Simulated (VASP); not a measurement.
# Sc: relaxation of the cell

Sc, P6_3/mmc (no. 194), 2 atoms in the cell. PBE; PAW potentials Sc_sv_GW (PBE set).

What the run is for: choice of potentials; Relaxation passes: 2.

## Input

INCAR.step1:
```
SYSTEM = Sc
ALGO = Normal ; EDIFF = 1E-7
EDIFFG = -0.005 ; ENCUT = 570
GGA = PE ; GGA_COMPAT = .False.
IBRION = 2 ; ISIF = 3
ISMEAR = 1 ; LASPH = .True.
LCHARG = .False. ; LREAL = .False.
LWAVE = .False. ; NELM = 120
NELMIN = 4 ; NSW = 60
PREC = Accurate ; SIGMA = 0.1
```

INCAR.step3, as INCAR.step1 but for:
```
- EDIFFG = -0.005
- IBRION = 2
- ISIF = 3
- NELMIN = 4
- NSW = 60
+ ISIF = 2
```

KPOINTS:
```
k-points
0
Gamma
  11 11 6
```

POSCAR.step1:
```
Sc
1.0
    3.3090000000      0.0000000000      0.0000000000
   -1.6545000000      2.8656780611      0.0000000000
    0.0000000000      0.0000000000      5.2733000000
Sc
2
Direct
    0.6666666667      0.3333333333      0.7500000000
    0.3333333333      0.6666666667      0.2500000000
```

Commands (each step's output is kept before the next begins):
```
cat potpaw_PBE.64/Sc_sv_GW/POTCAR > POTCAR
cp INCAR.step1 INCAR
cp POSCAR.step1 POSCAR
mpirun -np 1 vasp_std > vasp.out
cp CONTCAR POSCAR
mpirun -np 1 vasp_std > vasp.out
cp CONTCAR POSCAR
cp INCAR.step3 INCAR
mpirun -np 1 vasp_std > vasp.out
```

## Result

- Volume (A^3): 48.560
- Pressure left (GPa): 0.00
- Ionic steps: 10
- SCF steps in all: 109

Ionic steps (each pass sets up its plane waves anew for its first cell):

| Pass | Step | Energy (eV) | Volume (A^3/atom) | Pressure (GPa) | SCF steps |
|---|---|---|---|---|---|
| 1 | 1 | -17.38573 | 25.0021 | -1.50 | 15 |
| 1 | 2 | -17.39634 | 24.1624 | 0.30 | 11 |
| 1 | 3 | -17.39635 | 24.1716 | 0.28 | 7 |
| 1 | 4 | -17.39761 | 24.2347 | 0.12 | 9 |
| 1 | 5 | -17.39766 | 24.2509 | 0.07 | 8 |
| 1 | 6 | -17.39766 | 24.2493 | 0.08 | 6 |
| 1 | 7 | -17.39768 | 24.2906 | -0.02 | 9 |
| 1 | 8 | -17.39768 | 24.2813 | 0.01 | 8 |
| 2 | 9 | -17.39139 | 24.2813 | -0.00 | 15 |
| 2 | 10 | -17.39139 | 24.2802 | 0.00 | 5 |

The volume after each pass is 24.2813, 24.2802 A^3/atom.

VASP 6.6.1 took 332 s on 1 core (AMD EPYC 9R45 (Zen 5)), a shared host.
